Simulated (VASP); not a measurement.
Wanted: the native input for a VASP 6.6.1 run.

```
Task                   : single point
Functional             : r2SCAN
Dispersion             : rVV10
Potentials or basis    : VASP PAW PBE potentials, release 64 (Re)
Cutoff                 : 520 eV
k mesh                 : 23 × 23 × 6
Occupations            : methfessel-paxton, width 0.1 eV
Spin                   : no spin polarisation
Dipole correction      : no
Further INCAR settings : ALGO = Normal; EDIFF = 1e-06; NBANDS = 38
```

The structure of Re (an interface model) lies in POSCAR:

```
Re                                      
1.0
    2.7583331600      0.0000000000      0.0000000000
   -1.3791665800      2.3887865800      0.0000000000
    0.0000000000      0.0000000000     17.8034123442
  Re            
     8
Direct
     0.0000000000000000    0.0000000000000000    0.9999945785126747
     0.3333330000000032    0.6666669999999968    0.1250000000000000
     0.0000000000000000    0.0000000000000000    0.2500054214873254
     0.3333330000000032    0.6666669999999968    0.3750000000000000
     0.6666669999999968    0.3333330000000032    0.4999945785126746
     0.3333330000000032    0.6666669999999968    0.6250000000000000
     0.6666669999999968    0.3333330000000032    0.7500054214873253
     0.3333330000000032    0.6666669999999968    0.8750000000000000
```

The cell was built by a generator and needn't be a form met in nature.

These files were run (other wordings do the same):

INCAR

```
PREC = Accurate
ENCUT = 520
EDIFF = 1E-6
ISMEAR = 1
SIGMA = 0.1
LREAL = False
LASPH = True
NELM = 60
ALGO = Normal
ISIF = 2
LWAVE = False
LCHARG = True
METAGGA = R2SCAN
LMIXTAU = True
LUSE_VDW = True
IVDW_NL = 2
BPARAM = 11.95
CPARAM = 0.0093
LVHAR = True
NBANDS = 38
KPAR = 2
```

KPOINTS

```
Automatic mesh
0
Gamma
  23 23 6
```

Potentials or basis: VASP PAW PBE potentials, release 64 (Re).

Launch:

```sh
$ cat potpaw_PBE.64/Re/POTCAR > POTCAR
$ mpirun -np 2 vasp_std > vasp.out
```

It gave:

```json
{"Pressure": "-0.4 GPa", "Largest force": "0.004 eV/Å", "Band gap on the k mesh": "none (metal or under the smearing width)"}
```

Caveat: the PAW data sets were made with another functional, which shifts forces and pressure a little.

Run time: 38 min on 2 MPI ranks on Intel(R) Xeon(R) 6975P-C (Granite Rapids) (shared host), peak memory 1.1 GiB a rank.
